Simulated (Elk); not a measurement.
Band table of a virtual crystal with nuclear charges 5.90, 6.00

```
cell (Å)
  0.0000 2.1113 2.1113
  2.1113 0.0000 2.1113
  2.1113 2.1113 0.0000
atom  nuclear charge  fractional position
  1  5.90  0.0000 0.0000 0.0000
  2  6.00  0.2500 0.2500 0.2500
```

The cell is a prototype at a set volume, not relaxed; it needn't be the stable phase.

Computed with Elk 11.2.3 (with local patches); functional PBE, scalar-relativistic. Settings: a Γ-centred 12×12×12 k mesh, Fermi–Dirac smearing of 0.054 eV, R·Kmax = 7.5, lmax = 8, sphere radii Z=5.90 1.64, C 1.64 bohr, no spin polarisation. Methods: all-electron APW+lo with Dirac cores.

This run: nuclear charges 5.9 and 6.

Fractional nuclear charges stand for the mean of neighbouring elements (virtual-crystal approximation).

Elk's basis wasn't converged run by run.

Path points, in fractions of the reciprocal vectors: Γ (0.000, 0.000, 0.000), X (-0.500, -0.500, 0.000), U (-0.375, -0.375, 0.250), K (-0.375, 0.000, 0.375), L (0.000, 0.000, 0.500), W (-0.500, -0.250, 0.250). The distance column jumps between branches of the path. Levels in eV from the Fermi level; bands 1 to 8, counted from the lowest band of the run. The gap is zero.

```
# k(1/Å) point b1 b2 b3 b4 b5 b6 b7 b8
0.000 Γ -15.11 0.68 0.68 0.68 4.77 4.91 4.91 4.91
0.213 - -14.98 0.10 0.30 0.30 4.79 5.21 5.38 5.38
0.425 - -14.60 -1.19 -0.51 -0.51 4.49 5.99 6.45 6.45
0.638 - -13.96 -2.72 -1.37 -1.37 4.14 6.45 7.72 7.72
0.850 - -13.09 -4.35 -2.12 -2.12 3.86 6.26 8.99 8.99
1.063 - -11.99 -6.01 -2.69 -2.69 3.76 5.60 10.10 10.10
1.275 - -10.70 -7.65 -3.04 -3.04 3.87 4.84 10.89 10.89
1.488 X -9.39 -9.08 -3.15 -3.15 4.17 4.29 11.18 11.18
1.663 - -9.38 -9.04 -3.50 -3.09 4.29 4.80 11.03 11.04
1.839 - -9.44 -8.84 -4.22 -2.89 4.46 6.13 10.61 10.68
2.014 U -9.76 -8.43 -4.79 -2.58 4.73 7.69 9.98 10.20
2.925 K -9.76 -8.43 -4.79 -2.58 4.73 7.69 9.98 10.20
3.123 - -10.50 -7.75 -4.90 -2.10 5.07 8.92 9.12 9.67
3.320 - -11.47 -6.85 -4.49 -1.55 5.35 8.19 8.91 9.25
3.517 - -12.48 -5.75 -3.71 -0.96 5.47 7.29 8.15 8.97
3.714 - -13.39 -4.46 -2.71 -0.40 5.39 6.48 7.24 8.64
3.912 - -14.13 -3.02 -1.61 0.07 5.21 5.82 6.39 7.96
4.109 - -14.67 -1.49 -0.53 0.41 5.02 5.32 5.67 6.84
4.306 - -15.00 -0.05 0.33 0.61 4.88 5.02 5.13 5.55
4.504 Γ -15.11 0.68 0.68 0.68 4.77 4.91 4.91 4.91
4.718 - -14.98 -0.27 0.50 0.50 4.77 5.15 5.15 5.66
4.933 - -14.59 -2.12 0.08 0.08 4.59 5.70 5.70 7.16
5.148 - -13.95 -4.11 -0.37 -0.37 4.38 6.28 6.28 8.67
5.363 - -13.11 -6.01 -0.74 -0.74 4.19 6.70 6.70 10.00
5.577 - -12.18 -7.59 -0.97 -0.97 4.07 6.92 6.92 10.96
5.792 L -11.66 -8.34 -1.06 -1.06 4.03 6.99 6.99 11.31
5.968 - -11.57 -8.29 -1.52 -1.18 4.41 6.96 7.21 11.18
6.143 - -11.33 -8.14 -2.54 -1.54 5.14 6.94 7.87 10.80
6.318 - -10.93 -7.98 -3.61 -2.11 5.82 7.05 8.74 10.24
6.494 - -10.38 -7.97 -4.36 -2.82 6.45 7.32 9.29 9.58
6.669 - -9.72 -8.31 -4.54 -3.56 7.07 7.68 8.94 9.25
6.844 W -9.15 -8.81 -4.20 -4.19 7.63 7.63 8.77 8.95
7.030 - -9.19 -8.85 -4.06 -4.05 6.71 6.77 9.57 9.67
7.216 - -9.28 -8.95 -3.70 -3.70 5.47 5.57 10.47 10.51
7.402 - -9.36 -9.04 -3.32 -3.32 4.53 4.65 11.01 11.02
7.588 X -9.39 -9.08 -3.15 -3.15 4.17 4.29 11.18 11.18
```

The Elk run behind this (2 atoms in its input) took 48 s of wall time on one thread of Arm Neoverse V1. The command was `OMP_NUM_THREADS=1 elk`. The host was shared with other jobs, which can slow a run.
